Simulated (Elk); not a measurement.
Fractional nuclear charges stand for the mean of neighbouring elements (the virtual-crystal approximation); no such atom exists.

Elk 11.2.3 (with local patches), all-electron APW+lo, PBE, scalar-relativistic bands, R·Kmax = 7.5, lmax = 8, energies extrapolated to zero smearing, Fermi–Dirac smearing of 0.082 eV, spheres of 2.40 bohr, meshes bcc 17×17×17, fcc 17×17×17, hcp 16×16×9; all structures at 14.75 Å³/atom, hcp at c/a = 1.62. For eight real non-magnetic metals such differences agreed with a second LAPW code within 2 meV/atom on the same meshes, but the meshes themselves leave up to 10 meV/atom. N(EF) comes from the interpolated density of states. The volume was set, not relaxed.

```csv
structure,"E − E(bcc, no spin) (meV/atom)","N(EF), interpolated DOS (states/eV/atom)"
bcc,0.0,1.90
fcc,-431.0,1.30
hcp,-547.9,0.95
```

Q: Which nuclear charge gives this table?

A: Z = 43.66, between Tc and Ru. Neighbours weren't tried against these numbers.

Cost: 3 timed runs behind this took 14 to 32 s of wall time each, on one thread of Arm Neoverse V2. Launch command: `OMP_NUM_THREADS=1 elk`. The hosts were shared with other jobs.
